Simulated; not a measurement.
A relaxation of cell and atoms of Zn2TeS as one 4-atom ordering (P-4m2) on the zincblende lattice with the program, at the level r2SCAN. It starts from the PBE minimum.

```yaml
crystal:
  lattice:
    - [4.1210112522, 0.0, 0.0]
    - [0.0, 4.1210112522, 0.0]
    - [0.0, 0.0, 5.7920699586]
  atoms:
    - { symbol: S, position: [0.0, 0.0, 0.0] }
    - { symbol: Zn, position: [0.0, 0.5, 0.7808223888] }
    - { symbol: Te, position: [0.5, 0.5, 0.5] }
    - { symbol: Zn, position: [0.5, 0.0, 0.2191776112] }
kpoints:
  mp_grid: { grid: [6, 6, 4] }
hamiltonian:
  xc: r2scan
scf:
  occupations: { method: fermi_dirac, width: 0.02 }
relax:
  f_tol: 0.005
  cell: {}
```

The trajectory has 4 recorded frames, each with positions in Å and forces in eV/Å. The last, and any step after a large change of cell, is solved on a basis re-selected at its cell; pressure is positive in compression.

Step 1: energy 0.0 meV/atom from step 1, largest force component 0.010 eV/Å, pressure -1.77 GPa
```xyz
4
Lattice="4.1210 0.0000 0.0000 0.0000 4.1210 0.0000 0.0000 0.0000 5.7921" Properties=species:S:1:pos:R:3:forces:R:3 pbc="T T T"
S     0.0000    0.0000    0.0000    0.0000    0.0000    0.0000
Zn    0.0000    2.0605    4.5226    0.0000    0.0000   -0.0099
Te    2.0605    2.0605    2.8960    0.0000    0.0000    0.0000
Zn    2.0605    0.0000    1.2695    0.0000    0.0000    0.0099
```

Step 2: energy -3.7 meV/atom from step 1, largest force component 0.147 eV/Å, pressure +0.07 GPa
```xyz
4
Lattice="4.0836 0.0000 0.0000 0.0000 4.0836 0.0000 0.0000 0.0000 5.7197" Properties=species:S:1:pos:R:3:forces:R:3 pbc="T T T"
S     0.0000    0.0000    0.0000    0.0000    0.0000    0.0000
Zn    0.0000    2.0418    4.4529    0.0000    0.0000    0.1473
Te    2.0418    2.0418    2.8598    0.0000    0.0000    0.0000
Zn    2.0418    0.0000    1.2668    0.0000    0.0000   -0.1473
```

Step 3: energy -4.4 meV/atom from step 1, largest force component 0.003 eV/Å, pressure -0.01 GPa
```xyz
4
Lattice="4.0825 0.0000 0.0000 0.0000 4.0825 0.0000 0.0000 0.0000 5.7243" Properties=species:S:1:pos:R:3:forces:R:3 pbc="T T T"
S     0.0000    0.0000    0.0000    0.0000    0.0000    0.0000
Zn    0.0000    2.0412    4.4726    0.0000    0.0000    0.0031
Te    2.0412    2.0412    2.8622    0.0000    0.0000    0.0000
Zn    2.0412    0.0000    1.2517    0.0000    0.0000   -0.0031
```

Step 4: energy -4.2 meV/atom from step 1, largest force component 0.003 eV/Å, pressure -0.02 GPa
```xyz
4
Lattice="4.0825 0.0000 0.0000 0.0000 4.0825 0.0000 0.0000 0.0000 5.7243" Properties=species:S:1:pos:R:3:forces:R:3 pbc="T T T"
S     0.0000    0.0000    0.0000    0.0000    0.0000    0.0000
Zn    0.0000    2.0412    4.4726    0.0000    0.0000    0.0031
Te    2.0412    2.0412    2.8622    0.0000    0.0000    0.0000
Zn    2.0412    0.0000    1.2517    0.0000    0.0000   -0.0031
```

The walk took 3 steps and changed the volume by -3.0 %. The last SCF, on a fresh basis, lies 4.2 meV an atom below the first. Final cell: space group P-4m2 (No. 115), tetragonal; a = 4.082 Å, c = 5.724 Å in the conventional setting, 23.85 Å³ an atom. S has 4 Zn at 2.39 Å; Zn has 2 S at 2.39 Å and 2 Te at 2.60 Å; Te has 4 Zn at 2.60 Å.

Command: `dft run input.yaml --threads 2 --pin off --max-ram 2211MiB --backend cpu --events-out ev --progress --plain --runs-dir out`.

No spin polarisation and no zero-point or thermal motion; the cell was built from a prototype and may be hypothetical.

Wall-clock times with 4 atoms in the input: PBE band structure, 4.1 s; PBE relaxation, 11 s; r2SCAN relaxation, 16 s. They ran on 2 threads (processor not recorded). This isn't a like-for-like benchmark. The program was a development build.
